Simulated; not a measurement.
**Cs2Hg3S4: Coordination and Hg-201 quadrupole coupling**

Cell: a measured structure from the Crystallography Open Database (COD) whose atoms were relaxed with PBE, the cell held.

Space group Ibam (No. 72); a = 6.2778, b = 11.6010, c = 14.4310 Å.

| site | Wyckoff | site symmetry | x | y | z |
| --- | --- | --- | --- | --- | --- |
| Cs | 8j | ..m | 0.7586 | 0.1203 | 0.0000 |
| Hg5 | 4b | 222 | 0.5000 | 0.0000 | 0.2500 |
| Hg7 | 8g | .2. | 0.0000 | 0.1589 | 0.2500 |
| S | 16k | 1 | 0.2778 | 0.1325 | 0.1406 |

One atom of each set is listed; the run and its k-mesh use a cell of 18 atoms with edges of 9.78, 9.78, 9.78 Å.

Computed with an electronic-structure code: DFT, r2SCAN, plane waves and PAW, scalar-relativistic, 500 eV cutoff, Γ-centred 5×5×5 k-points, Fermi–Dirac smearing 0.02 eV.

Q(Hg-201) = 387.0 mb.

Question: Order the Hg environments from the weakest to the strongest quadrupole coupling.
A. Hg5: 4 S at 2.61 Å
B. Hg7: 2 S at 2.37 Å, angle 165°; also 2 S at 3.21 Å

Answer: A (55.8 MHz, η = 0.14), B (604 MHz, η = 0.16).

At Hg7 V_zz points along the line of its two bonds (within 1°). Like point charges on the first shell alone (each adding as 1/d³) would give the same order.

Spin–orbit coupling is left out, which by the program's warning shifts gradients at and beside heavy atoms such as Hg by some per cent, and by up to a factor of two.

Run time: the run behind this (18 atoms in its input) needed 5.7 min on one thread of Arm Neoverse V1. Command: `dft run input.yaml --threads 1 --pin off --max-ram 3072MiB --backend cpu --events-out ev --progress --plain --runs-dir out`. The host was shared with other jobs. The program was a development build.
